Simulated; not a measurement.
P started on an I site in cubic perovskite CsSnI3, 40 atoms, charge −1

Computed with DFT, PBEsol, PAW, plane waves.

Command:

```sh
dft run in.yaml --threads 8 --pin off --max-ram 118750MiB --runs-dir r --events-out ev --progress --plain --backend cuda --devices 0, --max-vram 170GiB
```

The input less its lattice and atoms (starting moments on atoms near the defect: 1 μB in all):

```yaml
crystal:
  symmetry: { detect: false }
kpoints:
  mp_grid: { grid: [1, 1, 1], shift: [0.25, 0.25, 0.25] }
hamiltonian:
  xc: pbesol
total_charge: -1
magnetization:
  spin_polarized: true
scf:
  occupations: { method: fermi_dirac, width: 0.01 }
relax:
  f_tol: 0.03
  max_steps: 80
  escape_saddle: false
  adjacent_minimum: "off"
output:
  forces: true
  eigenvalues: true
  populations: true
  charged_corrections: { epsilon: 30 }
```

Start:

```xyz
40
Lattice="12.3145 0.0000 0.0000 0.0000 12.3145 0.0000 0.0000 0.0000 12.3145" Properties=species:S:1:pos:R:3 pbc="T T T"
Cs   12.3141   12.2969   12.2829
Cs    0.0116    0.0047    6.1707
Cs    0.0030    6.1682    0.0072
Cs    0.0147    6.1877    6.1312
Cs    6.1571   12.3134   12.3104
Cs    6.1399   12.2963    6.1065
Cs    6.1536    6.1874   12.3076
Cs    6.1490    6.1463    6.1553
Sn    3.0639    3.0645    3.0905
Sn    3.0934    3.0709    9.2107
Sn    3.0968    9.2217    3.0717
Sn    3.0593    9.2426    9.2484
Sn    9.2477    3.0816    3.0575
Sn    9.2308    3.0732    9.2195
Sn    9.2530    9.2462    3.0647
Sn    9.2249    9.2357    9.2304
I     3.0742    3.0639    0.0258
I     3.0807    9.2640    0.0084
I     3.0554    9.2135    6.1714
I     9.2316    3.0810   12.2785
I     9.2370    3.1171    6.1679
I     9.2123    9.2675   12.3138
I     9.2450    9.2195    6.1615
I     0.0344    3.0807    3.0875
I     0.0049    3.0536    9.2458
I    12.2970    9.2459    3.0446
I     0.0190    9.2161    9.2659
I     6.1817    3.0879    3.0699
I     6.1332    3.1041    9.2472
I     6.1295    9.2648    3.0737
I     6.1715    9.2359    9.2322
I     3.0819    0.0012    3.0694
I     3.0902   12.2803    9.2473
I     3.0974    6.1603    3.0815
I     3.0557    6.1578    9.2463
I     9.2197   12.2921    3.1000
I     9.2322    0.0251    9.2144
I     9.2496    6.1908    3.0544
I     9.2340    6.1700    9.2141
P     3.0714    3.0501    6.1752
```

Steps:

| step | energy less the first (eV) | largest force component (eV/Å) |
| --- | --- | --- |
| start | 0.000 | 1.450 |
| 1 | -0.459 | 0.988 |
| 2 | -0.753 | 0.319 |
| 3 | -0.838 | 0.543 |
| 4 | -0.896 | 0.148 |
| 5 | -0.906 | 0.046 |
| 6 | -0.919 | 0.030 |
| 7 | -0.955 | 0.076 |
| 8 | -0.990 | 0.081 |
| 9 | -1.031 | 0.071 |
| 10 | -1.050 | 0.061 |
| 11 | -1.065 | 0.051 |
| 12 | -1.071 | 0.043 |
| 13 | -1.083 | 0.071 |
| 14 | -1.098 | 0.143 |
| 15 | -1.122 | 0.137 |
| 16 | -1.141 | 0.129 |
| 17 | -1.150 | 0.049 |
| 18 | -1.162 | 0.046 |
| 19 | -1.165 | 0.044 |
| 20 | -1.167 | 0.028 |
| 21 | -1.167 | 0.028 |

A structure on the way, about -0.75 eV from the start:

```xyz
40
Lattice="12.3145 0.0000 0.0000 0.0000 12.3145 0.0000 0.0000 0.0000 12.3145" Properties=species:S:1:pos:R:3 pbc="T T T"
Cs    0.0555    0.0303   12.2832
Cs    0.0653    0.0473    6.1716
Cs    0.0613    6.1136    0.0021
Cs    0.1144    6.0988    6.1406
Cs    6.0963    0.0512   12.3108
Cs    6.0363    0.0693    6.1107
Cs    6.1064    6.1334   12.3038
Cs    6.1027    6.1117    6.1603
Sn    3.0753    3.0745    3.4261
Sn    3.0779    3.0710    8.8497
Sn    3.0924    9.2290    3.0804
Sn    3.0646    9.2355    9.2335
Sn    9.2353    3.0855    3.0771
Sn    9.2344    3.0749    9.2147
Sn    9.2491    9.2448    3.0711
Sn    9.2232    9.2333    9.2241
I     3.0771    3.0701    0.0226
I     3.0868    9.2459    0.0029
I     3.0549    9.2206    6.1617
I     9.2377    3.0760   12.3002
I     9.2359    3.1127    6.1569
I     9.2137    9.2663   12.3107
I     9.2497    9.2250    6.1529
I     0.0066    3.0674    3.1212
I    12.3059    3.0356    9.2136
I    12.3096    9.2377    3.0502
I    12.3140    9.2280    9.2627
I     6.1694    3.1064    3.1047
I     6.1548    3.1144    9.2076
I     6.1536    9.2578    3.0817
I     6.1581    9.2347    9.2290
I     3.0650   12.3011    3.0845
I     3.0644   12.2873    9.2452
I     3.1142    6.1701    3.0784
I     3.0801    6.1683    9.2472
I     9.2230   12.3133    3.1007
I     9.2256    0.0075    9.2139
I     9.2515    6.1760    3.0523
I     9.2430    6.1634    9.2323
P     3.0820    3.0617    6.1689
```

End:

```xyz
40
Lattice="12.3145 0.0000 0.0000 0.0000 12.3145 0.0000 0.0000 0.0000 12.3145" Properties=species:S:1:pos:R:3 pbc="T T T"
Cs    0.3263    0.2727    0.1777
Cs   12.1772    0.0715    6.3737
Cs    0.5231    5.9522   12.2619
Cs    0.3626    6.0412    6.0084
Cs    5.8302    0.1804    0.4796
Cs    5.5059    0.0344    6.3078
Cs    6.1027    5.9285   11.7529
Cs    6.6730    6.2279    5.8445
Sn    3.0122    3.0681    3.8299
Sn    2.9755    3.0558    8.7931
Sn    3.1068    9.2061    3.1580
Sn    3.0513    9.2611    9.2820
Sn    9.2351    3.0752    3.0349
Sn    9.1690    3.0676    9.1175
Sn    9.2772    9.2342    2.9946
Sn    9.2119    9.2543    9.2106
I     3.2914    3.2023   12.2837
I     3.5053    9.0256    0.0592
I     2.6121    9.4813    6.2255
I     8.8140    2.7458   12.2339
I     9.6645    3.4883    6.0820
I     8.6970    9.5999   12.2443
I     9.7088    8.8533    6.0835
I     0.0625    3.3163    2.8918
I    12.2988    2.7436    9.4549
I     0.0452    8.9188    2.6052
I    12.2893    9.6282    9.6863
I     6.2246    2.8212    3.5853
I     6.1526    3.4050    8.5696
I     6.1930    9.5703    3.5345
I     6.1460    8.8901    8.7547
I     2.8863   12.2916    3.0816
I     3.3767   12.3138    9.5287
I     3.4001    6.1622    3.4775
I     2.7839    6.1888    9.1050
I     9.6697   12.3085    3.2355
I     8.8862    0.0129    8.6571
I     8.9099    6.1616    2.6276
I     9.4918    6.1584    9.5590
P     2.3172    2.8327    6.2684
```

Self-consistency was reached.

Time: 30 s of wall time on one NVIDIA GB200 with 8 processor threads, on a host shared with other runs; peak host memory 2.4 GiB.

Problem. How much energy did the relaxation gain, and which atom moved most?

Solution. 1.17 eV in 21 steps, from a start with small random displacements (the gain also holds any tilting of the ideal host); atom 40 (P) moved 0.79 Å, the median atom 0.51 Å (drift of the whole cell removed).

The moment started at 1 μB and ended at 1.0 μB; no other spin state is shown. The one k point has no symmetry partners, which can distort the end along one axis.
